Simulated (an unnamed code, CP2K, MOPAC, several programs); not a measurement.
Energy against volume for GaN (rocksalt), at fixed shape and fractional coordinates, computed by several methods (PBE and r2SCAN, where shown, with plane waves in the unnamed code); the cell shown is that of r2SCAN. The symmetry is Fm-3m (No. 225, cubic); a = 4.217 Å in the conventional setting, 9.37 Å³ an atom. Around Ga lie 6 N at 2.11 Å; around N lie 6 Ga at 2.11 Å. The calculation is spin-unpolarised, and the structure need not be a phase that has been made. Energies count from each curve's lowest point; fits are third-order Birch-Murnaghan.

```cif
data_structure
_symmetry_space_group_name_H-M 'Fm-3m'
_symmetry_Int_Tables_number 225
_cell_length_a 4.2170
_cell_length_b 4.2170
_cell_length_c 4.2170
_cell_angle_alpha 90.000
_cell_angle_beta 90.000
_cell_angle_gamma 90.000
_cell_volume 74.99
loop_
_atom_site_label
_atom_site_type_symbol
_atom_site_symmetry_multiplicity
_atom_site_Wyckoff_symbol
_atom_site_fract_x
_atom_site_fract_y
_atom_site_fract_z
_atom_site_occupancy
Ga1 Ga 4 a 0.00000 0.00000 0.00000 1
N1 N 4 b 0.50000 0.00000 0.00000 1
```

PBE/SZV (CP2K), on the shape of the cell shown:
```tsv
V (Å³/atom)	E (meV/atom)
8.249	343.01
8.812	159.70
9.374	56.01
9.937	6.95
10.499	0.00
```
This method gives a far smaller gap than DFT in a full basis, or none.
The lowest point is an end point, so the minimum isn't bracketed.

PBE, on the shape of its own relaxed cell:

| V (Å³/atom) | E (meV/atom) |
| --- | --- |
| 9.135 | 25.70 |
| 9.427 | 6.10 |
| 9.718 | 0.00 |
| 10.010 | 5.48 |
| 10.301 | 20.61 |

V₀ = 9.72 Å³ an atom and B₀ = 210 GPa.

light PBE (260 eV, its own mesh), on the shape of the cell shown:
```
V (Å³/atom)  E (meV/atom)
      8.624        114.60
      8.999         47.04
      9.374          0.00
      9.749         30.52
     10.124         50.47
     10.499        118.87
```
The points scatter about a smooth fit, as a low cutoff and a light mesh can make them, so no fit is quoted.

Question: r2SCAN, on the shape of its own relaxed cell, gives
```tsv
V (Å³/atom)	E (meV/atom)
8.812	28.64
9.093	6.73
9.374	0.00
9.655	6.17
9.937	23.20
```
What equilibrium volume and bulk modulus follow?

Answer: V₀ = 9.37 Å³ an atom and B₀ = 244 GPa.

PM7 (MOPAC), on the shape of the cell shown, as a cluster of 64 atoms at the zone centre:
```
V (Å³/atom)  E (meV/atom)
      8.249        444.76
      8.812        136.86
      9.374         12.72
      9.937         26.22
     10.499          0.00
```
The points scatter about a smooth fit, so no fit is quoted.

Spin-orbit coupling is left out.

Wall time of the runs, where recorded: PBE single point in the unnamed code (11 runs, 2 atoms), 0.28 to 0.54 s each on 2 threads; r2SCAN single point in the unnamed code (5 runs, 2 atoms), 1.1 to 1.2 s each on 2 threads. They ran on Arm Neoverse V1. Each time covers all that its run computed. The hosts were shared, so the times are rough. The unnamed code was a development build.
